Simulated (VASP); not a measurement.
# From an unnamed-code input to VASP: GaP (strained wurtzite)

Unnamed-code input

```yaml
crystal:
  lattice:
    - [3.8421141783, 0.0, 0.0]
    - [-1.9210570892, 3.3273684827, 0.0]
    - [0.0, 0.0, 6.0835076095]
  atoms:
    - { symbol: Ga, position: [0.3333333333, 0.6666666667, -0.0024480866] }
    - { symbol: Ga, position: [0.6666666667, 0.3333333333, 0.4975519134] }
    - { symbol: P, position: [0.3333333333, 0.6666666667, 0.3774480866] }
    - { symbol: P, position: [0.6666666667, 0.3333333333, 0.8774480866] }
kpoints:
  mp_grid: { grid: [12, 12, 4] }
  band_path:
    path:
      - [0.0, 0.0, 0.0]
      - [0.5, 0.0, 0.0]
      - [0.3333333333, 0.3333333333, 0.0]
      - [0.0, 0.0, 0.5]
      - [0.5, 0.0, 0.5]
      - [0.3333333333, 0.3333333333, 0.5]
    npoints: 1
hamiltonian:
  xc: pbe
scf:
  occupations: { method: fermi_dirac, width: 0.02 }
  n_extra_bands: 5
output:
  forces: true
  stress: true
  eigenvalues: true
```

Question: Write VASP inputs for this cell and level of theory.

Answer: 

INCAR

```
SIGMA = 0.02
ISIF = 2
LREAL = .FALSE.
LASPH = .TRUE.
NELM = 120
PREC = Accurate
IBRION = -1
GGA = PE
ISMEAR = -1
ENCUT = 520
EDIFF = 1E-7
LCHARG = .FALSE.
LWAVE = .FALSE.
NSW = 0
NBANDS = 26
```

KPOINTS

```
KPOINTS created by Atomic Simulation Environment
0
Gamma
12 12 4
0 0 0
```

KPOINTS_OPT

```
special points
6
Reciprocal
0.0000000000 0.0000000000 0.0000000000 1
0.5000000000 0.0000000000 0.0000000000 1
0.3333333333 0.3333333333 0.0000000000 1
0.0000000000 0.0000000000 0.5000000000 1
0.5000000000 0.0000000000 0.5000000000 1
0.3333333333 0.3333333333 0.5000000000 1
```

POSCAR

```
Ga P
 1.0000000000000000
     3.8421141783299215    0.0000000000288675    0.0000000000000000
    -1.9210570891899608    3.3273684826596535    0.0000000000000000
     0.0000000000000000    0.0000000000000000    6.0835076094999998
 Ga  P
   2   2
Cartesian
 -0.0000000000166665  2.2182456551160579 -0.0148929534926193
  1.9210570891566274  1.1091228275724625  3.0268608512573802
 -0.0000000000166665  2.2182456551160579  2.2962083070551196
  1.9210570891566274  1.1091228275724625  5.3379621118051181
```

VASP ran with the recommended PBE PAW datasets (36 valence electrons in the cell). Other inputs would serve too.

|  | unnamed code | VASP |
| --- | --- | --- |
| gap between bands v and c | 0.98 eV | 0.97 eV |
| least direct gap | 0.98 eV | 0.97 eV |
| pressure | 6.4 GPa | 6.4 GPa |
| largest force | 0.03 eV/Å | 0.03 eV/Å |

Each program uses its own PAW datasets. VASP's cell holds 36 valence electrons and the unnamed code's 36. The unnamed code's stress includes a Pulay correction; VASP's doesn't.

The PBE single point behind this (4 atoms in its input) needed 97 s (wall time) on one MPI rank of Intel Xeon Platinum 8488C. The command was `mpirun -np 1 vasp_std`. The host was shared, so the time is rough.
